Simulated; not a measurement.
Method: DFT PBE, scalar-relativistic, plane waves, PAW. Settings: cutoff 420 eV, Γ-centred meshes spaced at most about 0.3 Å⁻¹, and about 0.25 Å⁻¹ or finer for metals (2π included), Gaussian smearing. No spin polarisation.

All energies are static (0 K, no zero-point motion).

Two forms of Si₂Sb₂Te were relaxed alike.

A.

```
CELL_PARAMETERS angstrom
-2.05654 6.16220 3.02141
2.05654 -6.16220 3.02141
2.05654 6.16220 -3.02141
ATOMIC_POSITIONS crystal
Si 0.67761 0.00928 0.66833
Si 0.34095 0.00928 0.33167
Sb 0.08724 0.23695 0.85028
Sb 0.38667 0.23695 0.14972
Te 0.75754 0.25754 0.50000
```

B.

```
CELL_PARAMETERS angstrom
6.14975 -3.62193 0.00000
6.14975 3.62193 0.00000
0.00000 0.00000 6.86526
ATOMIC_POSITIONS crystal
Si 0.68094 0.98076 0.71282
Si 0.01924 0.31906 0.71282
Si 0.98076 0.68094 0.21282
Si 0.31906 0.01924 0.21282
Sb 0.04484 0.65691 0.83055
Sb 0.34309 0.95516 0.83055
Sb 0.95516 0.34309 0.33055
Sb 0.65691 0.04484 0.33055
Te 0.68755 0.31245 0.85167
Te 0.31245 0.68755 0.35167
```

**Question.** Which would you expect to be lower, and how large is the difference?

**Answer.** They are level within the accuracy (4 meV/atom apart, with B the lower in these runs). A has space group Imm2 (No. 44), 30.6 Å³/atom and a gap of 0.12 eV on its mesh; B has space group Cmc2_1 (No. 36), 30.6 Å³/atom and no gap. Even the lower one lies +0.13 eV/atom against the reference forms of the elements (uncorrected), so neither is stable at this level. In A, Si is surrounded by 1 Te at 2.56 Å and 3 Sb at 2.63–2.64 Å; Sb has 3 Si at 2.63–2.64 Å; around Te lie 2 Si at 2.56 Å. In B, Si has 1 Te at 2.57 Å and 3 Sb at 2.63–2.66 Å; around Sb lie 3 Si at 2.63–2.66 Å; Te has 2 Si at 2.57 Å. Both come from invented guesses.

The k mesh leaves some 4 meV/atom of noise in the energy of each metallic cell. Spin–orbit coupling, which can matter for Sb and Te, is left out. Kohn–Sham gaps at this level usually fall short of measured ones. The missing spin–orbit coupling can work the other way here. Cells relaxed within their symmetry can be saddle points.
